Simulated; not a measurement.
# How settings move the G0W0 gap of BeBr2 (CdI2 type)

BeBr2 built on the CdI2 prototype, relaxed with r2SCAN+rVV10; one-shot G0W0 without spin-orbit coupling. All values are calculated for a non-magnetic cell, which may be hypothetical.

```yaml
crystal:
  lattice:
    - [3.48533, 0.00000, 0.00000]
    - [-1.74266, 3.01838, 0.00000]
    - [0.00000, 0.00000, 6.09968]
  atoms:
    - { symbol: Be, position: [0.00000, 0.00000, 0.00000] }
    - { symbol: Br, position: [0.33333, 0.66667, 0.22399] }
    - { symbol: Br, position: [0.66667, 0.33333, 0.77601] }
```

Gaps are read over the mesh points alone. G0W0 values are finite-basis, finite-mesh values.
```json
{"start": "PBE", "potentials": "PAW", "frequency model": "contour deformation", "mesh": "6×6×2", "empty bands": "104", "screening cutoff (eV)": "80", "Kohn-Sham gap (eV)": "4.29", "G0W0 gap (eV)": "5.86", "rough cost": "40 core-seconds"}
{"start": "PBE", "potentials": "PAW", "frequency model": "contour deformation", "mesh": "6×6×2", "empty bands": "241", "screening cutoff (eV)": "140", "Kohn-Sham gap (eV)": "4.29", "G0W0 gap (eV)": "6.03", "rough cost": "2.5 core-minutes"}
{"start": "PBE", "potentials": "PAW", "frequency model": "contour deformation", "mesh": "6×6×2", "empty bands": "443", "screening cutoff (eV)": "210", "Kohn-Sham gap (eV)": "4.29", "G0W0 gap (eV)": "6.11", "rough cost": "12 core-minutes"}
{"start": "PBE", "potentials": "PAW", "frequency model": "contour deformation", "mesh": "6×6×4", "empty bands": "104", "screening cutoff (eV)": "80", "Kohn-Sham gap (eV)": "4.26", "G0W0 gap (eV)": "5.81", "rough cost": "3 core-minutes"}
{"start": "PBE", "potentials": "PAW", "frequency model": "Godby-Needs pole", "mesh": "6×6×2", "empty bands": "241", "screening cutoff (eV)": "140", "Kohn-Sham gap (eV)": "4.29", "G0W0 gap (eV)": "6.01", "rough cost": "5 core-minutes"}
{"start": "PBE", "potentials": "norm-conserving", "frequency model": "contour deformation", "mesh": "6×6×2", "empty bands": "241", "screening cutoff (eV)": "140", "Kohn-Sham gap (eV)": "4.30", "G0W0 gap (eV)": "5.97", "rough cost": "13 core-minutes"}
{"start": "HSE06", "potentials": "PAW", "frequency model": "contour deformation", "mesh": "6×6×2", "empty bands": "241", "screening cutoff (eV)": "140", "Kohn-Sham gap (eV)": "5.40", "G0W0 gap (eV)": "6.50", "rough cost": "9 core-minutes"}
{"start": "LDA", "potentials": "PAW", "frequency model": "contour deformation", "mesh": "6×6×2", "empty bands": "241", "screening cutoff (eV)": "140", "Kohn-Sham gap (eV)": "4.21", "G0W0 gap (eV)": "5.93", "rough cost": "4 core-minutes"}
{"start": "r2SCAN", "potentials": "PAW", "frequency model": "contour deformation", "mesh": "6×6×2", "empty bands": "241", "screening cutoff (eV)": "140", "Kohn-Sham gap (eV)": "4.88", "G0W0 gap (eV)": "6.31", "rough cost": "4 core-minutes"}
```

Over the mesh points the PBE gap of 4.29 eV becomes a quasiparticle gap of 6.11 eV (Γ–M (0.33 of the way from Γ) to L), a change of +1.82 eV. Renormalisation factors Z lie between 0.79 and 0.82.

Raising bands and cutoff together moves the gap by +0.17 eV (80 to 140 eV), then +0.08 eV (140 to 210 eV); the last step is still large, so the basis limit isn't reached. A 6×6×4 mesh in place of 6×6×2 changes the opening over PBE by -0.02 eV (the gap on the mesh by -0.05 eV, the PBE gap by -0.03 eV). The Godby-Needs plasmon pole differs from contour deformation by -0.02 eV. Norm-conserving potentials (wave cutoff 1800 eV against 420 eV) shift the quasiparticle gap by -0.06 eV and the PBE gap by +0.01 eV. Starting from HSE06 (5.40 eV against PBE's 4.29 eV) gives 6.50 eV, +0.47 eV from G0W0@PBE at the same screening cutoff. Starting from LDA (4.21 eV against PBE's 4.29 eV) gives 5.93 eV, -0.10 eV from G0W0@PBE at the same screening cutoff. Starting from r2SCAN (4.88 eV against PBE's 4.29 eV) gives 6.31 eV, +0.28 eV from G0W0@PBE at the same screening cutoff. r2SCAN runs take a wave cutoff of 500 eV.
